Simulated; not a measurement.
# Dielectric response of SrCl2 (110) films

How well do thin fluorite SrCl2 (110) films screen a perpendicular field?

Calculated with an electronic-structure code; plane-wave DFT, PBEsol, built-in PAW.

Report form: the programs' logs are mostly left out.

### Step 1. The starting structure

The cell holds 12 atoms: 4 Sr and 8 Cl. Its edges and angles: a = 4.936 Å, b = 6.980 Å, c = 25.403 Å, α = 90.0°, β = 90.0°, γ = 90.0°. It derives from SrCl2 (fluorite SrCl2). Vacuum lies along c.

### Step 2. Relaxation, 12 atoms, units 4

The structure is relaxed first, because levels and dipoles at a surface follow the positions of the outer atoms.

input.yaml reads:

```yaml
crystal:
  lattice:
    - [4.93560533, 0.0, 0.0]
    - [0.0, 6.98, 0.0]
    - [0.0, 0.0, 25.403407999]
  atoms:
    - { symbol: Sr, position: [0.5, 0.5, 0.3542831734] }
    - { symbol: Cl, position: [0.0, 0.75, 0.3542831734] }
    - { symbol: Cl, position: [0.0, 0.25, 0.3542831734] }
    - { symbol: Sr, position: [0.0, 0.0, 0.4514277245] }
    - { symbol: Cl, position: [0.5, 0.25, 0.4514277245] }
    - { symbol: Cl, position: [0.5, 0.75, 0.4514277245] }
    - { symbol: Sr, position: [0.5, 0.5, 0.5485722755] }
    - { symbol: Cl, position: [0.0, 0.75, 0.5485722755] }
    - { symbol: Cl, position: [0.0, 0.25, 0.5485722755] }
    - { symbol: Sr, position: [0.0, 0.0, 0.6457168266] }
    - { symbol: Cl, position: [0.5, 0.25, 0.6457168266] }
    - { symbol: Cl, position: [0.5, 0.75, 0.6457168266] }
kpoints:
  mp_grid: { grid: [6, 4, 1] }
hamiltonian:
  xc: pbesol
scf:
  occupations: { method: fixed }
  convergence: { dr2_threshold: 1.0e-09 }
efield:
  axis: 3
  dipole_correction: true
  ramp_position: 0.97
  ramp_width: 0.06
relax:
  f_tol: 0.003
  max_steps: 100
output:
  eigenvalues: true
  write_potential: true
  write_density: true
  volumetric_format: npy
```

On the command line:

```bash
> dft run input.yaml --threads 4 --pin off --max-ram 12288MiB --backend cpu --events-out ev --progress --plain --runs-dir out
```

It took 1.8 min on 4 threads of Arm Neoverse V1, shared host; peak memory 1.6 GiB; 7.2 min of CPU time.

Relaxation path:

| step | energy less that of the first step (eV) | largest force component (eV/Å) |
| --- | --- | --- |
| 1 | 0.0000 | 1.0520 |
| 2 | -0.3204 | 0.3561 |
| 3 | -0.4213 | 0.1950 |
| 4 | -0.4318 | 0.0315 |
| 5 | -0.4350 | 0.0060 |
| 6 | -0.4350 | 0.0011 |

The run keeps the 4 symmetry operations that it works with, so distortions that break them were not tested.

The atoms that moved most (Å):

| atom | dx | dy | dz | length |
| --- | --- | --- | --- | --- |
| Sr1 | 0.000 | 0.000 | 0.358 | 0.358 |
| Sr10 | 0.000 | 0.000 | -0.358 | 0.358 |
| Sr7 | 0.000 | 0.000 | 0.169 | 0.169 |
| Sr4 | 0.000 | 0.000 | -0.169 | 0.169 |
| Cl6 | 0.000 | 0.037 | 0.093 | 0.101 |
| Cl5 | 0.000 | -0.037 | 0.093 | 0.101 |
| Cl8 | 0.000 | -0.037 | -0.093 | 0.101 |
| Cl9 | 0.000 | 0.037 | -0.093 | 0.101 |

Final coordinates:

```cif
data_structure
_symmetry_space_group_name_H-M 'P 1'
_symmetry_Int_Tables_number 1
_cell_length_a 4.9356
_cell_length_b 6.9800
_cell_length_c 25.4034
_cell_angle_alpha 90.000
_cell_angle_beta 90.000
_cell_angle_gamma 90.000
_cell_volume 875.16
loop_
_atom_site_label
_atom_site_type_symbol
_atom_site_fract_x
_atom_site_fract_y
_atom_site_fract_z
_atom_site_occupancy
Sr1 Sr 0.50000 0.50000 0.36839 1
Cl2 Cl 0.00000 0.73907 0.35431 1
Cl3 Cl 0.00000 0.26093 0.35431 1
Sr4 Sr 0.00000 0.00000 0.44476 1
Cl5 Cl 0.50000 0.24466 0.45510 1
Cl6 Cl 0.50000 0.75534 0.45510 1
Sr7 Sr 0.50000 0.50000 0.55524 1
Cl8 Cl 0.00000 0.74466 0.54490 1
Cl9 Cl 0.00000 0.25534 0.54490 1
Sr10 Sr 0.00000 0.00000 0.63161 1
Cl11 Cl 0.50000 0.23907 0.64569 1
Cl12 Cl 0.50000 0.76093 0.64569 1
```

This step gave:

```
gap on the k-mesh             : 4.658 eV
dipole along the normal       : 1.04e-7 e·Å
ionisation energy, upper face : 6.266 eV
electron affinity, upper face : 1.608 eV
```

Running mean over 2.468 Å of the planar mean; the ramp of the sawtooth is left out. Electron's electrostatic potential energy less the highest filled level against z:

z (Å), electron's electrostatic potential energy less the highest filled level (eV) and a bar from the least value:
```
      3.0       6.27 ##############################
      3.5       6.27 ##############################
      4.0       6.27 ##############################
      4.5       6.27 ##############################
      5.0       6.27 ##############################
      5.5       6.26 ##############################
      6.0       6.25 ##############################
      6.5       6.20 ##############################
      7.0       5.92 #############################
      7.5       4.77 #########################
      8.0       2.37 #################
      8.5       0.08 #########
      9.0      -0.92 ######
      9.5      -1.47 ####
     10.0      -2.24 #
     10.5      -2.49 
     11.0      -1.85 ##
     11.5      -1.39 ####
     12.0      -1.11 #####
     12.5      -0.79 ######
     13.0      -0.84 ######
     13.5      -1.16 #####
     14.0      -1.45 ####
     14.5      -1.98 ##
     15.0      -2.54 
     15.5      -2.08 ##
     16.0      -1.36 ####
     16.5      -0.79 ######
     17.0       0.42 ##########
     17.5       2.89 ###################
     18.0       5.09 ##########################
     18.5       6.02 #############################
     19.0       6.21 ##############################
     19.5       6.25 ##############################
     20.0       6.26 ##############################
     20.5       6.27 ##############################
     21.0       6.27 ##############################
     21.5       6.27 ##############################
     22.0       6.27 ##############################
```

The relaxation took 6 steps and lowered the energy by 0.44 eV; the largest force on the free atoms ends at 0.0011 eV/Å.

The gap is 4.66 eV, with the valence edge 6.27 eV and the conduction edge 1.61 eV under the upper vacuum level.

### Step 3. Atoms held, 12 atoms, units 4, field 0.05 V/Å

A sawtooth potential applies the field, turning back in the middle of the vacuum. With the dipole correction the typed value is the field outside the slab. The induced dipole is small, so the SCF threshold is tight.

input.yaml reads:

```yaml
crystal:
  lattice:
    - [4.93560533, 0.0, 0.0]
    - [0.0, 6.98, 0.0]
    - [0.0, 0.0, 25.403407999]
  atoms:
    - { symbol: Sr, position: [0.5, 0.5, 0.368385195] }
    - { symbol: Cl, position: [0.0, 0.7390680555, 0.3543065539] }
    - { symbol: Cl, position: [0.0, 0.2609319445, 0.3543065539] }
    - { symbol: Sr, position: [0.0, 0.0, 0.4447613679] }
    - { symbol: Cl, position: [0.5, 0.2446610763, 0.4551031525] }
    - { symbol: Cl, position: [0.5, 0.7553389237, 0.4551031525] }
    - { symbol: Sr, position: [0.5, 0.5, 0.5552386327] }
    - { symbol: Cl, position: [0.0, 0.7446610782, 0.5448968474] }
    - { symbol: Cl, position: [0.0, 0.2553389218, 0.5448968474] }
    - { symbol: Sr, position: [0.0, 0.0, 0.6316148053] }
    - { symbol: Cl, position: [0.5, 0.2390680547, 0.6456934458] }
    - { symbol: Cl, position: [0.5, 0.7609319453, 0.6456934458] }
kpoints:
  mp_grid: { grid: [6, 4, 1] }
hamiltonian:
  xc: pbesol
scf:
  occupations: { method: fixed }
  convergence: { dr2_threshold: 1.0e-10 }
efield:
  axis: 3
  dipole_correction: true
  ramp_position: 0.97
  ramp_width: 0.06
  amplitude: 0.05
output:
  write_potential: true
  write_density: true
  volumetric_format: npy
```

Elapsed: 24 s, on 4 threads; peak memory 1.6 GiB; 92 s of CPU time.

This step gave:

```yaml
gap_on_the_k_mesh: 4.585 eV
dipole_along_the_normal: 0.06407 e·Å
```

The dipole is 0.0641 e·Å, and the gap on the mesh 4.585 eV.

### Step 4. Single point, 12 atoms, units 4, field -0.05 V/Å

input.yaml, as its differences from that of step 3:

```diff
@@ -30,3 +30,3 @@
   ramp_width: 0.06
-  amplitude: 0.05
+  amplitude: -0.05
 output:
```

Elapsed: 24 s, on 4 threads; peak memory 1.6 GiB.

The dipole is -0.0641 e·Å, and the gap on the mesh 4.585 eV.

### Step 5. Response with the atoms held, 12 atoms, units 4

This step: plane-wave DFT, PBEsol, built-in PAW; response to a field along the normal, atoms held.

The two fields give this film's response with the atoms held: the electronic part.

This step gave:

| Item | Value |
| --- | --- |
| equivalent conductor thickness p/(ε₀AE) | 6.730 Å |
| distance between the outer atoms | 7.402 Å |
| thickness | 9.871 Å |

Local field over the applied field, running mean. From the potentials at -0.05 and 0.05 V/Å; running mean over 2.468 Å, taken twice. The local field over applied field by z:

| z (Å) | local field over applied field |
| --- | --- |
| 4.5 | 0.998 |
| 5.0 | 0.994 |
| 5.5 | 0.983 |
| 6.0 | 0.956 |
| 6.5 | 0.904 |
| 7.0 | 0.823 |
| 7.5 | 0.717 |
| 8.0 | 0.600 |
| 8.5 | 0.491 |
| 9.0 | 0.406 |
| 9.5 | 0.352 |
| 10.0 | 0.328 |
| 10.5 | 0.323 |
| 11.0 | 0.326 |
| 11.5 | 0.331 |
| 12.0 | 0.336 |
| 12.5 | 0.338 |
| 13.0 | 0.338 |
| 13.5 | 0.336 |
| 14.0 | 0.330 |
| 14.5 | 0.325 |
| 15.0 | 0.323 |
| 15.5 | 0.330 |
| 16.0 | 0.360 |
| 16.5 | 0.420 |
| 17.0 | 0.511 |
| 17.5 | 0.623 |
| 18.0 | 0.739 |
| 18.5 | 0.841 |
| 19.0 | 0.916 |
| 19.5 | 0.963 |
| 20.0 | 0.986 |
| 20.5 | 0.995 |
| 21.0 | 0.998 |

The induced electron density oscillates, so the rows of the table below give means over windows of 2.54 Å about each position, cut where the curve ends. Its maxima inside the range that stand out by 2 % of the span (Å: e/Å³ per V/Å): 8.2: 0.00308, 10.7: 0.00176, 13.3: 0.00146, 15.5: 0.00194. Its minima: 9.9: -0.00194, 12.1: -0.00146, 14.7: -0.00176, 17.2: -0.00308.

Electrons, planar mean, per unit field. Induced electron density against z; means over each step:

| z (Å) | induced electron density (e/Å³ per V/Å) |
| --- | --- |
| 5.36 | 6.4e-5 |
| 7.90 | 0.00165 |
| 10.44 | -9.7e-5 |
| 12.98 | 1.9e-7 |
| 15.52 | -1.1e-4 |
| 18.06 | -0.00149 |
| 20.60 | -2.3e-5 |

By hand: between -0.05 and 0.05 V/Å the dipole changes by 0.1281 e·Å, a slope of 1.281 e·Å²/V. A perfect conductor of thickness t has p = ε₀AEt, so t = 180.95 × 1.281 / 34.451 = 6.73 Å (e/ε₀ = 180.95 V·Å, A in Å²).

The induced dipole is that of a conductor 6.73 Å thick.

### Step 6. Relaxing in the field, 12 atoms, field 0.05 V/Å

This step: plane-wave DFT, PBEsol, built-in PAW.

Now the atoms may follow the field. A weak field makes forces of meV/Å to tens of meV/Å, so the force tolerance is set well below the usual one.

input.yaml, as its differences from that of step 4:

```diff
@@ -30,3 +30,6 @@
   ramp_width: 0.06
-  amplitude: -0.05
+  amplitude: 0.05
+relax:
+  f_tol: 0.0006
+  max_steps: 70
 output:
```

Run time: 64 s. Hardware: 4 threads; peak memory 1.5 GiB.

Hardly anything moved in the relaxation; the energy changed by under 0.2 meV an atom.

Numbers from this step:

| Quantity | Value |
| --- | --- |
| gap on the k-mesh | 4.638 eV |
| dipole along the normal | 0.08418 e·Å |

The relaxation took 5 steps and lowered the energy by 5.0e-4 eV; the largest force on the free atoms ends at 2.2e-5 eV/Å.

The dipole is 0.0842 e·Å, and the gap on the mesh 4.638 eV.

### Step 7. Field on, atoms free, 12 atoms, field -0.05 V/Å

The opposite sign, again from the field-free geometry; the difference of the two cancels what relaxes without a field.

input.yaml, as its differences from that of step 6:

```diff
@@ -30,3 +30,3 @@
   ramp_width: 0.06
-  amplitude: 0.05
+  amplitude: -0.05
 relax:
```

It took 64 s on 4 threads; peak memory 1.5 GiB; 4.2 min of CPU time.

No atom moved by 0.005 Å in the relaxation.

The relaxation took 5 steps and lowered the energy by 5.0e-4 eV; the largest force on the free atoms ends at 2.2e-5 eV/Å.

The dipole is -0.0842 e·Å, and the gap on the mesh 4.638 eV.

### Step 8. Response with the atoms relaxed, 12 atoms, units 4

This step: plane-wave DFT, PBEsol, built-in PAW; response to a field along the normal, atoms relaxed.

The two relaxed runs give the static response.

This step gave:

```yaml
equivalent_conductor_thickness_p_eps_0ae: 8.843 Å
```

Local field over the applied field, running mean. From the potentials at -0.05 and 0.05 V/Å; running mean over 2.468 Å, taken twice. Local field over applied field against z:

z (Å), local field over applied field and a bar from the least value:
```
      4.5      0.998 ##############################
      5.0      0.993 ##############################
      5.5      0.975 #############################
      6.0      0.919 ############################
      6.5      0.872 ##########################
      7.0      0.820 #########################
      7.5      0.670 ####################
      8.0      0.509 ################
      8.5      0.433 #############
      9.0      0.262 ########
      9.5      0.035 ##
     10.0      0.020 #
     10.5      0.032 ##
     11.0     -0.022 
     11.5      0.090 ###
     12.0      0.248 ########
     12.5      0.230 #######
     13.0      0.236 ########
     13.5      0.231 #######
     14.0      0.051 ##
     14.5     -0.014 
     15.0      0.035 ##
     15.5      0.012 #
     16.0      0.065 ###
     16.5      0.312 ##########
     17.0      0.444 ##############
     17.5      0.535 ################
     18.0      0.704 #####################
     18.5      0.838 #########################
     19.0      0.877 ##########################
     19.5      0.933 ############################
     20.0      0.980 #############################
     20.5      0.994 ##############################
     21.0      0.998 ##############################
```

The induced dipole is that of a conductor 8.84 Å thick.

### Step 9. Relaxing the slab, 18 atoms, units 6

This step: plane-wave DFT, PBEsol, built-in PAW.

System of this step: SrCl2 (110), 6 units. The cell holds 18 atoms: 6 Sr and 12 Cl. Cell: a = 4.936 Å, b = 6.980 Å, c = 30.339 Å, α = 90.0°, β = 90.0°, γ = 90.0°. It derives from SrCl2 (fluorite SrCl2). Vacuum lies along c.

The next thickness, treated alike, so that differences show the interior and the faces cancel.

input.yaml reads:

```yaml
crystal:
  lattice:
    - [4.93560533, 0.0, 0.0]
    - [0.0, 6.98, 0.0]
    - [0.0, 0.0, 30.3390133317]
  atoms:
    - { symbol: Sr, position: [0.5, 0.5, 0.2966477486] }
    - { symbol: Cl, position: [0.0, 0.75, 0.2966477486] }
    - { symbol: Cl, position: [0.0, 0.25, 0.2966477486] }
    - { symbol: Sr, position: [0.0, 0.0, 0.3779886492] }
    - { symbol: Cl, position: [0.5, 0.25, 0.3779886492] }
    - { symbol: Cl, position: [0.5, 0.75, 0.3779886492] }
    - { symbol: Sr, position: [0.5, 0.5, 0.4593295497] }
    - { symbol: Cl, position: [0.0, 0.75, 0.4593295497] }
    - { symbol: Cl, position: [0.0, 0.25, 0.4593295497] }
    - { symbol: Sr, position: [0.0, 0.0, 0.5406704503] }
    - { symbol: Cl, position: [0.5, 0.25, 0.5406704503] }
    - { symbol: Cl, position: [0.5, 0.75, 0.5406704503] }
    - { symbol: Sr, position: [0.5, 0.5, 0.6220113508] }
    - { symbol: Cl, position: [0.0, 0.75, 0.6220113508] }
    - { symbol: Cl, position: [0.0, 0.25, 0.6220113508] }
    - { symbol: Sr, position: [0.0, 0.0, 0.7033522514] }
    - { symbol: Cl, position: [0.5, 0.25, 0.7033522514] }
    - { symbol: Cl, position: [0.5, 0.75, 0.7033522514] }
kpoints:
  mp_grid: { grid: [6, 4, 1] }
hamiltonian:
  xc: pbesol
scf:
  occupations: { method: fixed }
  convergence: { dr2_threshold: 1.0e-09 }
efield:
  axis: 3
  dipole_correction: true
  ramp_position: 0.97
  ramp_width: 0.06
relax:
  f_tol: 0.003
  max_steps: 100
output:
  eigenvalues: true
  write_potential: true
  write_density: true
  volumetric_format: npy
  elf: true
```

The job ended after 3.8 min (4 threads; peak memory 2.4 GiB).

The steps of the relaxation:

| step | energy less that of the first step (eV) | largest force component (eV/Å) |
| --- | --- | --- |
| 1 | 0.0000 | 1.0511 |
| 2 | -0.3137 | 0.2933 |
| 3 | -0.4005 | 0.1288 |
| 4 | -0.4127 | 0.0303 |
| 5 | -0.4134 | 0.0056 |
| 6 | -0.4134 | 0.0008 |

The run keeps the 4 symmetry operations that it works with, so distortions that break them were not tested.

The atoms that moved most (Å):

| atom | dx | dy | dz | length |
| --- | --- | --- | --- | --- |
| Sr16 | 0.000 | 0.000 | -0.387 | 0.387 |
| Sr1 | 0.000 | 0.000 | 0.387 | 0.387 |
| Cl14 | 0.000 | -0.038 | -0.128 | 0.133 |
| Cl15 | 0.000 | 0.038 | -0.128 | 0.133 |
| Cl5 | 0.000 | -0.038 | 0.128 | 0.133 |
| Cl6 | 0.000 | 0.038 | 0.128 | 0.133 |
| Sr10 | 0.000 | 0.000 | -0.100 | 0.100 |
| Sr7 | 0.000 | 0.000 | 0.100 | 0.100 |

The relaxation took 6 steps and lowered the energy by 0.41 eV; the largest force on the free atoms ends at 7.6e-4 eV/Å.

The gap is 4.67 eV, with the valence edge 6.20 eV and the conduction edge 1.54 eV under the upper vacuum level.

### Step 10. Single point, 18 atoms, units 6, field 0.05 V/Å

input.yaml reads:

```yaml
crystal:
  lattice:
    - [4.93560533, 0.0, 0.0]
    - [0.0, 6.98, 0.0]
    - [0.0, 0.0, 30.3390133317]
  atoms:
    - { symbol: Sr, position: [0.5, 0.5, 0.3094165299] }
    - { symbol: Cl, position: [0.0, 0.7395368066, 0.2987372361] }
    - { symbol: Cl, position: [0.0, 0.2604631934, 0.2987372361] }
    - { symbol: Sr, position: [0.0, 0.0, 0.3756063702] }
    - { symbol: Cl, position: [0.5, 0.2445899163, 0.3822059964] }
    - { symbol: Cl, position: [0.5, 0.7554100837, 0.3822059964] }
    - { symbol: Sr, position: [0.5, 0.5, 0.462620527] }
    - { symbol: Cl, position: [0.0, 0.74835033, 0.4591819817] }
    - { symbol: Cl, position: [0.0, 0.25164967, 0.4591819817] }
    - { symbol: Sr, position: [0.0, 0.0, 0.5373794714] }
    - { symbol: Cl, position: [0.5, 0.2483503245, 0.5408180202] }
    - { symbol: Cl, position: [0.5, 0.7516496755, 0.5408180202] }
    - { symbol: Sr, position: [0.5, 0.5, 0.6243936308] }
    - { symbol: Cl, position: [0.0, 0.7445899227, 0.6177940027] }
    - { symbol: Cl, position: [0.0, 0.2554100773, 0.6177940027] }
    - { symbol: Sr, position: [0.0, 0.0, 0.6905834699] }
    - { symbol: Cl, position: [0.5, 0.2395368053, 0.7012627633] }
    - { symbol: Cl, position: [0.5, 0.7604631947, 0.7012627633] }
kpoints:
  mp_grid: { grid: [6, 4, 1] }
hamiltonian:
  xc: pbesol
scf:
  occupations: { method: fixed }
  convergence: { dr2_threshold: 1.0e-10 }
efield:
  axis: 3
  dipole_correction: true
  ramp_position: 0.97
  ramp_width: 0.06
  amplitude: 0.05
output:
  write_potential: true
  write_density: true
  volumetric_format: npy
```

Elapsed: 53 s, on 4 threads; peak memory 2.5 GiB.

The dipole is 0.0947 e·Å, and the gap on the mesh 4.507 eV.

### Step 11. Single point, 18 atoms, units 6, field -0.05 V/Å

input.yaml, as its differences from that of step 10:

```diff
@@ -36,3 +36,3 @@
   ramp_width: 0.06
-  amplitude: 0.05
+  amplitude: -0.05
 output:
```

It took 52 s on 4 threads; peak memory 2.5 GiB; 3.4 min of CPU time.

The dipole is -0.0947 e·Å, and the gap on the mesh 4.507 eV.

### Step 12. Response with the atoms held, 18 atoms, units 6

This step: plane-wave DFT, PBEsol, built-in PAW; response to a field along the normal, atoms held.

Local field over the applied field, running mean. From the potentials at -0.05 and 0.05 V/Å; running mean over 2.468 Å, taken twice. The local field over applied field by z:

| z (Å) | local field over applied field |
| --- | --- |
| 5 | 0.995 |
| 6 | 0.960 |
| 7 | 0.833 |
| 8 | 0.612 |
| 9 | 0.413 |
| 10 | 0.329 |
| 11 | 0.326 |
| 12 | 0.335 |
| 13 | 0.336 |
| 14 | 0.334 |
| 15 | 0.333 |
| 16 | 0.333 |
| 17 | 0.335 |
| 18 | 0.336 |
| 19 | 0.329 |
| 20 | 0.324 |
| 21 | 0.371 |
| 22 | 0.535 |
| 23 | 0.764 |
| 24 | 0.930 |
| 25 | 0.989 |
| 26 | 0.999 |

The induced dipole is that of a conductor 9.95 Å thick.

[end of part 1 of 2]

[Logs are printed without paths, hosts, clocks, repeated set-up lines and the standing remarks that a program may print on its own settings, such as how far it seeks lower states.]

[Hosts, paths, dates, database ids (printed as entryN), source tags and the programs' standing remarks are cut or masked in the printed files.]

[Maps of the electrostatic potential energy from the program leave out the sawtooth potential of an applied field or a dipole correction, so their vacuum need not be flat; planar profiles and work functions include it.]
